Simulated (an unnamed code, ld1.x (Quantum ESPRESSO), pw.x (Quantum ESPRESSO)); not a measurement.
**Sn (Z = 50): does the TM potential hold in the solid?**

ld1.x (Quantum ESPRESSO) 7.5 input, shortened:

```
&input
   title='Sn', zed=50., rel=1, dft='PBE', iswitch=3,
   config='[Kr] 4d10 4f-2 5s2 5p2'
 /
 &inputp
   pseudotype=2, tm=.true., lloc=0,
   nlcc=.false.
 /
4
5P  2  1   2.00   0.00  2.60  2.60  0.0
4D  3  2  10.00   0.00  1.55  1.55  0.0
4F  4  3  -2.00   0.35  2.65  2.65  0.0
5S  1  0   2.00   0.00  1.55  1.55  0.0
 &test
   configts(1)='4d10 5s2 5p2'
 /
```

Atomic tests: cutoffs needed: 90 Ry and 140 Ry (the cutoffs (Ry, on a coarse ladder) from which the occupation-weighted sum of valence levels, in a spherical-Bessel basis at the reference potential, stays within 10 and 1 mRy of its value at 400 Ry); ghost test: no extra level below or beside the all-electron valence levels (p, d, f, s tested) (spherical-Bessel basis up to 400 Ry, 20 bohr box); largest excitation error: -222 meV (all-electron minus pseudo) for 4d9 5s2 5p3, out of 7 test configurations.

Crystal test: diamond Sn in pw.x 7.5, no spin, 8³ k-points, Fermi–Dirac smearing 0.01 Ry, cutoffs 170/680 Ry. The reference is all-electron LAPW (unnamed code) with the same functional, mesh and smearing; V0 and B0 come from Birch–Murnaghan fits to the pressures at five volumes. Errors are pseudo minus all-electron; Δ is the rms difference of the E(V) curves that follow from these fits, minima aligned, over ±6 % about the mean V0. Mesh and smearing are coarse, so the numbers serve the comparison and aren't converged zero-temperature values; the lattice is a test structure that the element need not adopt.

| V (Å³/atom) | P all-electron (GPa) | P pseudo (GPa) |
| --- | --- | --- |
| 34.936 | 2.25 | 2.65 |
| 35.856 | 1.13 | 1.49 |
| 36.775 | 0.16 | 0.49 |
| 37.694 | -0.67 | -0.37 |
| 38.614 | -1.39 | -1.12 |

All-electron: a0 = 6.661 Å (V0 = 36.95 Å³/atom), B0 = 35.1 GPa.

Pseudopotential: mean pressure error (GPa): +0.33; a0 (Å): 6.681; a0 error (%): +0.30; B0 error (%): -0.9; Δ (meV/atom): 2.6.

Question: At the middle volume, how do free energy and pressure move when the wave cutoff is lowered (ecutrho kept at four times it)?

Answer:

| cutoff (Ry) | shift of F (meV/atom) | shift of P (GPa) |
| --- | --- | --- |
| 76 | +281.9 | -10.59 |
| 102 | +38.6 | -0.10 |
| 136 | +10.6 | -0.26 |

Input at the middle volume:

```
&control
  calculation='scf', prefix='x', pseudo_dir='./', outdir='./tmp', tstress=.true., disk_io='low'
/
&system
  ibrav=0, nat=2, ntyp=1, ecutwfc=170, ecutrho=680, nbnd=23,
  occupations='smearing', smearing='fd', degauss=0.01
/
&electrons
  conv_thr=1e-09, mixing_beta=0.4, electron_maxstep=70
/
ATOMIC_SPECIES
Sn 1.0 Sn.UPF
CELL_PARAMETERS angstrom
  0.00000000 3.32545361 3.32545361
  3.32545361 0.00000000 3.32545361
  3.32545361 3.32545361 0.00000000
ATOMIC_POSITIONS crystal
Sn 0.0000 0.0000 0.0000
Sn 0.2500 0.2500 0.2500
K_POINTS automatic
8 8 8 0 0 0
```

```bash
pw.x < Sn.scf.in > Sn.scf.out
```

Lines of the output:

```
Message from routine setup:
     using ibrav=0 with symmetry is DISCOURAGED, use correct ibrav instead
     lattice parameter (alat)  =       8.8872  a.u.
     unit-cell volume          =     496.3400 (a.u.)^3
     number of electrons       =        28.00
     number of Kohn-Sham states=           23
     kinetic-energy cutoff     =     170.0000  Ry
     charge density cutoff     =     680.0000  Ry
     scf convergence threshold =      1.0E-09
     Exchange-correlation= PBE
     number of k points=    29  Fermi-Dirac smearing, width (Ry)=  0.0100
     iteration #  1     ecut=   170.00 Ry     beta= 0.40
     total energy              =    -271.64317329 Ry
     estimated scf accuracy    <       0.02244871 Ry
     iteration #  2     ecut=   170.00 Ry     beta= 0.40
     total energy              =    -271.64278617 Ry
     estimated scf accuracy    <       0.00675553 Ry
     iteration #  3     ecut=   170.00 Ry     beta= 0.40
     total energy              =    -271.64318319 Ry
     estimated scf accuracy    <       0.00012096 Ry
     iteration #  4     ecut=   170.00 Ry     beta= 0.40
     total energy              =    -271.64321138 Ry
     estimated scf accuracy    <       0.00000799 Ry
     iteration #  5     ecut=   170.00 Ry     beta= 0.40
     total energy              =    -271.64321296 Ry
     estimated scf accuracy    <       0.00000041 Ry
     iteration #  6     ecut=   170.00 Ry     beta= 0.40
     total energy              =    -271.64321307 Ry
     estimated scf accuracy    <       0.00000008 Ry
     iteration #  7     ecut=   170.00 Ry     beta= 0.40
     total energy              =    -271.64321310 Ry
     estimated scf accuracy    <       0.00000006 Ry
     iteration #  8     ecut=   170.00 Ry     beta= 0.40
     total energy              =    -271.64321310 Ry
     estimated scf accuracy    <          1.2E-09 Ry
     iteration #  9     ecut=   170.00 Ry     beta= 0.40
     the Fermi energy is     7.0198 ev
!    total energy              =    -271.64321310 Ry
     estimated scf accuracy    <          1.7E-10 Ry
     smearing contrib. (-TS)   =      -0.00143025 Ry
     The total energy is F=E-TS. E is the sum of the following terms:
     one-electron contribution =    -164.32535011 Ry
     hartree contribution      =      93.88655797 Ry
     xc contribution           =     -33.19226634 Ry
     ewald contribution        =    -168.01072437 Ry
     convergence has been achieved in   9 iterations
          total   stress  (Ry/bohr**3)                   (kbar)     P=        4.95
```

The run at the middle volume (29 k-points, 9 iterations) took about 6.6 min on one core of a shared host (Neoverse-N1, 32 threads, 62 GiB, load 20).
